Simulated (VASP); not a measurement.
Here is a VASP 6.6.1 calculation.

File INCAR:

```
ALGO     = Normal         # electronic algorithm
BPARAM   = 11.95        
CPARAM   = 0.0093       
EDIFF    = 1E-7           # SCF threshold, eV
EDIFFG   = -0.005         # ionic threshold
ENCUT    = 520            # plane-wave cutoff, eV
IBRION   = 2              # ionic algorithm
ISIF     = 2              # what is computed and relaxed
ISMEAR   = 0              # smearing method
ISYM     = 0            
IVDW_NL  = 2            
LASPH    = True           # aspherical terms in the spheres
LCHARG   = False          # write CHGCAR
LMIXTAU  = True         
LREAL    = False          # projectors in reciprocal space
LUSE_VDW = True         
LWAVE    = False          # write WAVECAR
METAGGA  = R2SCAN         # meta-GGA
NELM     = 60             # most SCF steps
NSW      = 90             # ionic steps
PREC     = Accurate       # precision mode
SIGMA    = 0.02           # smearing width, eV
```

File KPOINTS:

```
k-points
0
Gamma
  1 1 1
```

The input POSCAR:

```
Cl
1.0
   10.0000000000      0.0000000000      0.0000000000
    0.0000000000     10.5000000000      0.0000000000
    0.0000000000      0.0000000000     11.0000000000
Cl
2
Direct
    0.5000000000      0.5000000000      0.4095454500
    0.5000000000      0.5000000000      0.5904545500
```

Potentials or basis: VASP PAW PBE potentials, release 64 (Cl).

Run with:

```bash
$ cat potpaw_PBE.64/Cl/POTCAR > POTCAR
$ mpirun -np 1 vasp_std > vasp.out
```

(1) Predict the gap between the frontier levels.

(2) Predict the energy gained by relaxing.

Answers

(1) 3.55 eV.

(2) 0.5 meV/atom.

The VASP run behind this (2 atoms in its input) took 44 min of wall time on one MPI rank of Intel Xeon 6975P-C (Granite Rapids). The host was shared with other jobs.
